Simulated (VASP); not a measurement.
# ZnBr₂: screened Coulomb integrals of an active space by constrained RPA

ZnBr₂, molecule in box, 3 atoms in the cell.

| Functional | Screened Coulomb integral, mean over all pairs of target states (eV) | Bare Coulomb integral, mean over all pairs (eV) | Screened exchange between different states, mean (eV) | Bare exchange between different states, mean (eV) |
|---|---|---|---|---|
| PBE0 | 5.55 | 7.12 | 0.16 | 0.20 |
| HSE06 | 5.36 | 7.14 | 0.16 | 0.20 |

Limits: the molecule sits in a small periodic box, whose images bear on all the integrals, and no larger one was tried.

## Input of the first row

INCAR.step1:
```
SYSTEM = ZnBr2
  ENCUT = 350
  PREC = Accurate
  ISMEAR = -1
  SIGMA = 0.02
  LASPH = .True.
  EDIFF = 1E-7
  GGA = PE
  LHFCALC = .True.
  AEXX = 0.25
  ALGO = Normal
  NELM = 150
  LWAVE = .True.
  LCHARG = .False.
```

INCAR.step2, as INCAR.step1 but for:
```
- ALGO = Normal
- NELM = 150
+ ALGO = Exact
+ NELM = 1
+ NBANDS = 133
+ LOPTICS = .True.
```

INCAR.step3:
```
SYSTEM = ZnBr2
  ENCUT = 350
  PREC = Accurate
  ISMEAR = -1
  SIGMA = 0.02
  LASPH = .True.
  GGA = PE
  LHFCALC = .True.
  AEXX = 0.25
  ALGO = CRPA
  NBANDS = 136
  ENCUTGW = 90
  PRECFOCK = Fast
  LOCALIZED_BASIS = BLOCH
  LWAVE = .False.
  LCHARG = .False.
  NCRPA_BANDS = 12 13 14
  NTARGET_STATES = 12 13 14
```

KPOINTS:
```
k-points
0
Gamma
  1 1 1
```

POSCAR:
```
ZnBr2
1.0
    6.9600000000      0.0000000000      0.0000000000
    0.0000000000      8.7200000000      0.0000000000
    0.0000000000      0.0000000000      6.4600000000
Br Zn
2 1
Direct
    0.6407040200      0.7131880700      0.6131811100
    0.3592959800      0.2868119300      0.3868188900
    0.4997126400      0.5001720300      0.4998529500
```

Commands (each step's output is kept before the next begins):
```
cat potpaw_PBE.64/Br_GW/POTCAR potpaw_PBE.64/Zn_GW/POTCAR > POTCAR
cp INCAR.step1 INCAR
mpirun -np 4 vasp_std > vasp.out
cp INCAR.step2 INCAR
mpirun -np 4 vasp_std > vasp.out
cp INCAR.step3 INCAR
mpirun -np 4 vasp_std > vasp.out
```

Changes of the last row against the first:
```
(all steps)
- AEXX = 0.25
+ HFSCREEN = 0.2
```

VASP 6.6.1 took 104 s on 4 cores (Intel Xeon 6975P-C (Granite Rapids)), a shared host.
